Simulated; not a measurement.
# Structure optimisation: cobalt, fcc

Level of theory: DFT, RPBE, plane waves (420 eV) with PAW, scalar-relativistic. (PAW data from PBE, frozen cores regenerated.)

k-point mesh 15×15×15, Fermi-Dirac smearing 0.1 eV, no spin polarisation. Cell and atoms relax.

Starting structure:

```yaml
crystal:
  lattice:
    - [0.0, 1.7691019796, 1.7691019796]
    - [1.7691019796, 0.0, 1.7691019796]
    - [1.7691019796, 1.7691019796, 0.0]
  atoms:
    - { symbol: Co, position: [0.0, 0.0, 0.0] }
hamiltonian:
  xc: rpbe
  pseudopotentials:
    kind: paw
    paw:
      Co: "pseudopotentials/Co.paw"
basis:
  ecutwfc: 420
  fft_grid_basis: typed
kpoints:
  mp_grid: { grid: [15, 15, 15], shift: [0, 0, 0] }
magnetization:
  spin_polarized: false
scf:
  occupations: { method: fermi_dirac, width: 0.1 }
relax:
  max_steps: 60
  f_tol: 0.01
  cell: {}
```

Question: What cell does the relaxation end in?

Answer: Fm-3m with a = 3.486 Å; 10.59 Å³ per atom against 11.07 at the start (-4.4 %).

Question: How much energy does the relaxation gain?

Answer: 14.9 meV per atom.

Spin polarisation is off here; a magnetic state may lie lower.

Cost: the RPBE relaxation behind this took 3.2 s of wall time on 2 threads of Intel Xeon Platinum 8488C (Sapphire Rapids). Command: `dft run input.yaml --threads 2 --pin off --max-ram 5120MiB --backend cpu --events-out ev --progress --plain --runs-dir out`. The host was shared with other jobs. The program was a development build.
